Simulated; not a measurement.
# BaThO3 (perovskite): exact exchange against the cheap answer (a further series), part 2 of 2

Aim: see how the gap and pressure of BaThO3 (perovskite) move with the amount and range of exact exchange, and what each run costs.

DFT at several levels, plane waves, PAW. The steps go on from the part before.

### Step 3. HSE06 form (fraction 0.3)

The input, input.yaml:

```yaml
crystal:
  lattice:
    - [4.4800017937, 0.0, 0.0]
    - [0.0, 4.4800017937, 0.0]
    - [0.0, 0.0, 4.4800017937]
  atoms:
    - { symbol: Ba, position: [0.0, 0.0, 0.0] }
    - { symbol: Th, position: [0.5, 0.5, 0.5] }
    - { symbol: O, position: [0.0, 0.5, 0.5] }
    - { symbol: O, position: [0.5, 0.5, 0.0] }
    - { symbol: O, position: [0.5, 0.0, 0.5] }
basis:
  ecutwfc: 420
  ecutrho_ratio: 4
kpoints:
  mp_grid: { grid: [4, 4, 4] }
hamiltonian:
  xc: { preset: hse06, exx: { coeff: 0.3, omega: 0.20787 } }
scf:
  occupations: { method: gaussian, width: 0.05 }
  n_extra_bands: 13
output:
  forces: true
  stress: true
  eigenvalues: true
  populations: true
  hubbard: { sites: [{ species: Th, l: f }] }
  dos: { projected: true, de: 0.02 }
```

Launch:

```console
$ dft run input.yaml --threads 8 --pin off --max-ram 12288MiB --backend cpu --events-out ev --progress --plain --runs-dir out
```

The log of the run:

```text
Warning: output.stress: scf.convergence.dr2_threshold = 1e-7 eV (the SCF's general default) is looser than the 5e-10 eV advised for a printed stress (1e-10 eV for each atom of the cell: 5). What an SCF threshold leaves in a stress goes as its square root, and in the free energy as the threshold itself, and one threshold admits the most on a small cell: of the crystals measured, under no hybrid functional and no lock of the moments, on runs that ended without the residual-converged pass, on stresses that held no estimate of that error, the worst erred by over 100 MPa in a component at 1e-7 eV an atom and by under 5 at 1e-10. Set scf.convergence.dr2_threshold to 5e-10 eV or tighter. The threshold is an SCF's pass mark: one that does not reach it within its budget of iterations ends unconverged, or closes short of it on a stop that the run arms, and scf.convergence.dr2_threshold's page says what that costs each kind of run
Warning: output.stress: scf.exx.energy_threshold = 1e-6 eV is looser than the 5e-8 eV advised for a stress under a hybrid functional (1e-8 eV for each atom of the cell: 5). Every SCF of the exchange loop can meet its threshold on dr2 while the loop round them stops early: no threshold on dr2 bounds what that leaves in the stress. Set scf.exx.energy_threshold to 5e-8 eV or tighter. The threshold is the loop's pass mark: a loop that does not reach it within its budget of cycles ends unconverged, and scf.exx.energy_threshold's page has the law
Warning: RAYON_NUM_THREADS=8 ignored (pool sized by the plan → 8); use --threads N
Th: projections on atomic orbitals take those of the free atom [Xe 4f14 5d10] 5f0 6s2 6p6 6d2 7s2, of charge +0.00 (hamiltonian.pseudopotentials.projection_atoms); the dataset's partial waves leave at most 9.8e-5 of an orbital's norm unspanned inside its sphere
scf.n_extra_bands = 13 over 20 filled bands (N_el = 40.0): the run solves 33 bands
Engine: dft, aarch64-unknown-linux-gnu
Pseudopotentials: kind: paw
Pseudopotential: Ba, paw, valence charge 10, recommended cutoff 420 eV (normal), Ba.paw
Pseudopotential: Th, paw, valence charge 12, recommended cutoff 420 eV (normal), Th.paw
Pseudopotential: O, paw, valence charge 6, recommended cutoff 420 eV (normal), O.paw
Functional definition: unnamed
  parameter a_1 = 0.3
  parameter omega_1 = 0.20787/angstrom
  exchange = pbe_x + (-a_1)*pbe_x_sr(omega_1) + a_1*exact_x_sr(omega_1)
  correlation = pbe_c
Crystal: 5 atoms, lattice volume = 89.916 Å³
Basis set: ecut = 420 eV, 1791 PW (Γ), exchange–correlation on 60×60×60 points (8 copies of the dense FFT grid, shifted against one another)
Bands: 33, of which v1, the nominal top of the filled ones, is band 20 counted from 1 (19 counted from 0)
Symmetry: 48 space group operations
Space group: Pm-3m (ITA 221), of the structure as read, at distance tolerance 4.5e-5 Å
k-points: 10 of 64
Non-local potential: Ba, projectors of the file, l = 0: 3, l = 1: 2, l = 2: 2, l = 3: 2
Non-local potential: Th, projectors of the file, l = 0: 3, l = 1: 2, l = 2: 2, l = 3: 3
Non-local potential: O, projectors of the file, l = 0: 2, l = 1: 2, l = 2: 1
PAW form: soft (Blöchl's): semilocal exchange-correlation on the pseudo side does not see the compensation charge
PAW frozen core: Ba, regenerated for the run's functional, and the local potential with it (the file was generated under x = pbe(κ = 0.804, μ = 0.2195149727645171), c = pbe(β = 0.06672455060314922))
PAW frozen core: Th, regenerated for the run's functional, and the local potential with it (the file was generated under x = pbe(κ = 0.804, μ = 0.2195149727645171), c = pbe(β = 0.06672455060314922))
PAW frozen core: O, regenerated for the run's functional, and the local potential with it (the file was generated under x = pbe(κ = 0.804, μ = 0.2195149727645171), c = pbe(β = 0.06672455060314922))
PAW one-centre angular grid: Ba, 194 points (default); XC on 64 Gauss nodes
PAW one-centre angular grid: Th, 590 points (default); XC on 64 Gauss nodes
PAW one-centre angular grid: O, 110 points (default); XC on 96 Gauss nodes
Initial density: superposition of atomic densities (neutral atoms: chi_scale 0, normalization atom), corrected by the library's trained network
Initial wavefunctions: pseudopotential atomic-orbital guess
Functional: x = pbe(κ = 0.804, μ = 0.2195149727645171), c = pbe(β = 0.06672455060314922), warm-up for x = pbe(κ = 0.804, μ = 0.2195149727645171) + 0.3 (exact − pbe) at short range (hse, ω = 0.20787 Å⁻¹), c = pbe(β = 0.06672455060314922)
SCF iter   1: F=—  HF=-20894.212658 eV  |F-HF|=—  |Δ(HF+E_count)|=         —  Δρ=2.24e-3  dr2=2.78e-3  ethr=1.77e-3  ⟨swp⟩=11.6  Hψ=1873  notcnv=0
preconditioner: auto → none  [insulator: Δε(μ)=2.936 eV  Ē_g=14.154 eV  σ=0.050 eV  W_gap=1.00  n_scr=18 (ndim 8)  ℏωp=23.5 eV  f_vac=0.001  D(μ)=0.00/eV (n_scr^D=0)]
iter 2 solved again at ethr=3.99e-7 eV; its pass at ethr=6.95e-6 eV (dr2=1.60e-4 eV) is discarded
SCF iter   2: F=-20894.214905 eV  HF=-20894.214485 eV  |F-HF|=4.20e-4  |Δ(HF+E_count)|=   1.83e-3  Δρ=8.00e-4  dr2=1.60e-4  ethr=3.99e-7  ⟨swp⟩=3.5  Hψ=1749  notcnv=0  defer=4
SCF 1 stopped early in 2 iterations: F = -20894.214905 eV  dr2 = 1.60e-4
Initial density: handed on by an earlier stage of this run
Initial wavefunctions: those handed on with the density
Functional: x = pbe(κ = 0.804, μ = 0.2195149727645171) + 0.3 (exact − pbe) at short range (hse, ω = 0.20787 Å⁻¹), c = pbe(β = 0.06672455060314922)
Exchange kernel: α = 0.3000, screened, ω = 0.2079 Å⁻¹, Wigner–Seitz truncation, v(0) = 1042.1755 eV·Å³, q-mesh 4×4×4, nearest image of the exchange supercell L = 17.92 Å, pair-density grid 24×24×24, without the augmentation charges, whose exchange is taken in its separable form by FFT convolution over the k-point mesh (sized by the pseudopotential files, 30×30×30 at the most), smooth part of the exact exchange by density-matrix convolution
Frozen-core exchange: fock
SCF iter   1: F=—  HF=-20902.332403 eV  |F-HF|=—  |Δ(HF+E_count)|=         —  Δρ=1.22e-2  dr2=2.27e-1  ethr=4.00e-6  ⟨swp⟩=13.3  Hψ=2092  notcnv=0
preconditioner: auto → none  [insulator: Δε(μ)=4.717 eV  Ē_g=17.251 eV  σ=0.050 eV  W_gap=1.00  n_scr=18 (ndim 8)  ℏωp=23.5 eV  f_vac=0.002  D(μ)=0.00/eV (n_scr^D=0)]
SCF iter   2: F=—  HF=-20902.275768 eV  |F-HF|=—  |Δ(HF+E_count)|=   5.66e-2  Δρ=1.10e-2  dr2=8.16e-2  ethr=4.00e-6  ⟨swp⟩=8.2  Hψ=1559  notcnv=0
SCF iter   3: F=—  HF=-20902.258424 eV  |F-HF|=—  |Δ(HF+E_count)|=   1.73e-2  Δρ=2.52e-3  dr2=8.27e-3  ethr=4.00e-6  ⟨swp⟩=5.2  Hψ=1143  notcnv=0
SCF iter   4: F=—  HF=-20902.289579 eV  |F-HF|=—  |Δ(HF+E_count)|=   3.12e-2  Δρ=1.73e-3  dr2=3.68e-3  ethr=4.00e-6  ⟨swp⟩=5.2  Hψ=1115  notcnv=0
SCF iter   5: F=—  HF=-20902.288506 eV  |F-HF|=—  |Δ(HF+E_count)|=   1.07e-3  Δρ=3.98e-4  dr2=1.36e-4  ethr=4.00e-6  ⟨swp⟩=4.4  Hψ=751  notcnv=0
SCF iter   6: F=-20902.288945 eV  HF=-20902.288956 eV  |F-HF|=1.11e-5  |Δ(HF+E_count)|=   4.50e-4  Δρ=1.58e-4  dr2=1.21e-5  ethr=2.35e-7  ⟨swp⟩=5.0  Hψ=934  notcnv=0
SCF 2 stopped early in 6 iterations: F = -20902.288945 eV  dr2 = 1.21e-5
hybrid outer 1: dexx = +3.574e-2 eV, tail = 1.01e-4 eV
Exchange kernel: α = 0.3000, screened, ω = 0.2079 Å⁻¹, Wigner–Seitz truncation, v(0) = 1042.1755 eV·Å³, q-mesh 4×4×4, nearest image of the exchange supercell L = 17.92 Å, pair-density grid 24×24×24, without the augmentation charges, whose exchange is taken in its separable form by FFT convolution over the k-point mesh (sized by the pseudopotential files, 30×30×30 at the most), smooth part of the exact exchange by density-matrix convolution
Frozen-core exchange: fock
SCF iter   1: F=—  HF=-20902.288245 eV  |F-HF|=—  |Δ(HF+E_count)|=         —  Δρ=9.66e-5  dr2=7.77e-6  ethr=1.27e-6  ⟨swp⟩=8.5  Hψ=1017  notcnv=0
preconditioner: auto → none  [insulator: Δε(μ)=4.678 eV  Ē_g=17.032 eV  σ=0.050 eV  W_gap=1.00  n_scr=18 (ndim 8)  ℏωp=23.5 eV  f_vac=0.003  D(μ)=0.00/eV (n_scr^D=0)]
SCF iter   2: F=—  HF=-20902.288245 eV  |F-HF|=—  |Δ(HF+E_count)|=   3.21e-8  Δρ=2.50e-5  dr2=3.91e-7  ethr=1.82e-8  ⟨swp⟩=4.9  Hψ=776  notcnv=0
SCF iter   3: F=—  HF=-20902.288247 eV  |F-HF|=—  |Δ(HF+E_count)|=   2.35e-6  Δρ=1.55e-5  dr2=1.90e-7  ethr=3.93e-10  ⟨swp⟩=6.3  Hψ=1230  notcnv=0  defer=2
SCF iter   4: F=-20902.288247 eV  HF=-20902.288247 eV  |F-HF|=1.08e-9  |Δ(HF+E_count)|=   6.03e-8  Δρ=2.14e-6  dr2=5.37e-9  ethr=3.93e-10  ⟨swp⟩=3.8  Hψ=667  notcnv=0  defer=1
SCF 3 converged in 4 iterations: F = -20902.288247 eV  dr2 = 5.37e-9
  Residual-converged pass: ⟨swp⟩=3.9  Hψ=777  notcnv=0  max |occ|·‖R‖ = 2.4e-6 eV (tolerance 2.4e-6 eV)  dr2=5.82e-9  dr2_onsite=4.62e-10  max |Δocc| = 0.0e0
hybrid outer 2: dexx = +2.519e-6 eV, tail = 3.93e-8 eV, Δε = 6.27e-3 eV (about 1.51e-4 eV left of the loop's levels)
hybrid SCF converged: 2 outer / 10 inner (+2 warm-up), last move |dexx| = 2.52e-6 eV, tail = 3.93e-8 eV
Stability not checked: this state was not tested for a lower state beside it, because the functional holds exact exchange (a hybrid, or Hartree-Fock), whose exchange loop this test does not read (fock_operator; see scf.lower_state_search)
Free energy (F): -20902.288247 eV
Frozen-core exchange: fock
Harris-Foulkes:  -20902.288247 eV  (|F-HF|=1.08e-9)
Internal energy: -20902.288247 eV  (E = F + TS)
E sigma→0 (E₀):  -20902.288247 eV
Fermi energy:    11.466910 eV
--- Per-component energies (eV) ---
  E_band       = -92.741708
  E_kinetic    = 935.136703
  E_local      = -1749.692722  (includes V_loc(G=0)·N_el)
  E_nonlocal   = 353.373359
  E_hartree    = 620.534791
  E_xc         = -593.602929
  E_vxc        = -457.955680  (∫ρ·V_xc dr)
  E_exx        = -121.066377  (= α·E_x^exact, valence–valence)
  E_paw        = -17826.193760  (= ΣΔE_a)
  E_vpaw       = -172.545443  (= ΣTr[D̂ρ^β])
  E_aug_tail   = 0.007242  (compensation charges beyond the density's cutoff)
  E_ewald      = -2520.207752
  E_core_change = -0.576817  (= ΣΔE_core)
  E_smearing   = -0.000000  (= −TS)
  E_closure    = 0.000015  (closes the sum)
  Σ components = -20902.288247   (vs F -20902.288247, Δ=-3.64e-12)
--- Forces (eV/Å), atoms counted from 1 ---
  atom   1  Ba    -0.00000000     0.00000000    -0.00000000
  atom   2  Th     0.00000000    -0.00000000     0.00000000
  atom   3  O      0.00000000    -0.00000000     0.00000000
  atom   4  O     -0.00000000    -0.00000000     0.00000000
  atom   5  O     -0.00000000    -0.00000000     0.00000000
  max |Σ_I F_I| component: 2.52e-29 eV/Å
--- Stress (GPa, compression-positive) ---
        7.205032       0.000000       0.000000
        0.000000       7.205032      -0.000000
        0.000000       0.000000       7.205032
  P = ⅓ Tr σ = 7.2050 GPa (72.050 kbar)
--- Band table (eV; the first three rows and the last of 10) ---
  k-point 0: bands = ["-29.2653", "-19.8354", "-9.6455", "-9.6455", "-9.3354", "-7.0401", "-7.0401", "-7.0401", "-3.6106", "-3.6106", "-3.6106", "6.8717", "6.8717", "6.8717", "6.9265", "6.9265", "6.9265", "9.1276", "9.1276", "9.1276", "13.8060", "13.8060", "14.0457", "14.2978", "14.2978", "14.2978", "17.5148", "18.8370", "18.8370", "18.8370", "18.8712", "18.8712", "18.8712"]
  k-point 1: bands = ["-29.2538", "-19.8285", "-10.6853", "-9.6390", "-9.4927", "-6.9956", "-6.9956", "-5.0755", "-3.6285", "-3.6285", "-3.5575", "6.3452", "6.6170", "6.6555", "6.6555", "6.7710", "6.7710", "7.5727", "9.0019", "9.0019", "14.5177", "14.5336", "14.6262", "15.2779", "15.2884", "15.2884", "16.7914", "18.4592", "18.4592", "18.8618", "18.8759", "18.8880", "18.8880"]
  k-point 2: bands = ["-29.2423", "-19.8217", "-11.3296", "-9.6326", "-9.5590", "-6.9499", "-6.9499", "-3.6482", "-3.6482", "-3.6049", "-3.1890", "5.0240", "6.3890", "6.5044", "6.5044", "6.5727", "6.5727", "6.6313", "8.9007", "8.9007", "15.3392", "15.3548", "15.4765", "15.6255", "16.8509", "16.8509", "17.5898", "17.8821", "17.8821", "18.3838", "18.3838", "18.7596", "18.8608"]
  k-point 9: bands = ["-29.1972", "-19.7847", "-11.3196", "-11.3196", "-11.3196", "-3.9538", "-3.9538", "-3.9538", "-3.0727", "-3.0727", "-3.0727", "4.6423", "4.6423", "5.5118", "5.5118", "5.5118", "5.8776", "7.9907", "7.9907", "7.9907", "14.8139", "14.8139", "14.8139", "16.3750", "17.5405", "17.5405", "17.5405", "17.6680", "17.6680", "18.8350", "18.8350", "18.8350", "19.9356"]
--- Löwdin populations: 5 sites ---
  site symbol       q [e]
     0     Ba      8.1499
     1     Th     11.2638
     2      O      6.7642
     3      O      6.7642
     4      O      6.7642
  spilling = 0.007346 (of n_electrons = 40.000000)
--- Occupation matrices: 1 shell (Löwdin-built; ε = 2.00e-2, provisional) ---
  Th1 f_5F: site group Oh (m-3m)
  Th1 f_5F -      Tr n = 0.4045  λ = 0.002 0.039 0.039 0.039 0.095 0.095 0.095  [xyz 1.00 (A2u 1.00) A2u(1.00) | 3× z(x2-y2) 0.33 (T2u 1.00) T2u(1.00) | 3× z3 0.33 (T1u 1.00) T1u(1.00)]
  Tr n, λ and their labels are of the run-group-symmetrised matrices; stabiliser: 96 of 96 elements of G0×{1,Θ} (closed), max defect 4.0e-16 at τ = 4.2e-3
```

Run time: 12 s. Hardware: 8 threads of Arm Neoverse V1, shared host; peak memory 1.7 GiB.

This gives: volume 17.983 Å³/atom, pressure 7.21 GPa, mesh gap 4.68 eV.

States per cell in windows of 1 eV (zero at the valence-band top), total and by projection:

| from | to | total | O 2p | Th 6d | Th 5f |
| --- | --- | --- | --- | --- | --- |
| -7 | -6 | 0.00 | 0.00 | 0.00 | 0.00 |
| -6 | -5 | 0.00 | 0.00 | 0.00 | 0.00 |
| -5 | -4 | 1.07 | 0.78 | 0.23 | 0.00 |
| -4 | -3 | 4.05 | 3.00 | 0.70 | 0.09 |
| -3 | -2 | 6.38 | 5.19 | 0.47 | 0.35 |
| -2 | -1 | 4.71 | 4.06 | 0.07 | 0.12 |
| -1 | 0 | 1.79 | 1.39 | 0.01 | 0.14 |
| 0 | 1 | 0.00 | 0.00 | 0.00 | 0.00 |
| 1 | 2 | 0.00 | 0.00 | 0.00 | 0.00 |
| 2 | 3 | 0.00 | 0.00 | 0.00 | 0.00 |
| 3 | 4 | 0.00 | 0.00 | 0.00 | 0.00 |
| 4 | 5 | 0.01 | 0.00 | 0.00 | 0.00 |
| 5 | 6 | 1.50 | 0.04 | 0.29 | 0.06 |
| 6 | 7 | 6.42 | 0.31 | 1.09 | 0.55 |
| 7 | 8 | 3.46 | 0.18 | 0.60 | 0.75 |

The projection uses the shells of the potentials' files: it has no valence p orbitals on Ba, nor d on Ba, so such weight is missing from the shares.

### Step 4. All levels side by side

The summary covers parts 1 to 2.

| level | exact exchange | gap on the mesh (eV) | change of gap (eV) | pressure (GPa) | wall time | CPU time |
| --- | --- | --- | --- | --- | --- | --- |
| PBE (earlier series) | 0.00 | 2.99 | 0 | 9.7 | 0.72 s | 3.3 s |
| HSE06 form (screening 0.3 Å⁻¹) | 0.25 | 4.14 | +1.15 | 7.7 | 11 s | 69 s |
| HSE06 form (fraction 0.3) | 0.30 | 4.68 | +1.68 | 7.2 | 12 s | 69 s |

Changes count from PBE. Times are on 8 threads of Arm Neoverse V1, shared host; the hybrid runs also made densities of states.

Against 2.99 eV at PBE, the runs with exact exchange give 4.14 (HSE06 form (screening 0.3 Å⁻¹)) to 4.68 eV (HSE06 form (fraction 0.3)). The pressure spans 7.2 to 9.7 GPa, negative where a level wants a smaller cell on this coarse mesh, whose own error is in all of them. The median run with exact exchange took 21 times the CPU time of the cheap one. Gaps are over this coarse mesh alone, and total energies of different levels can't be compared. Spin–orbit coupling is left out, though the cell holds Th; in elements this heavy it can shift levels and gaps by tenths of an eV. The program warned that the SCF threshold is loose for the stress of this hybrid run.
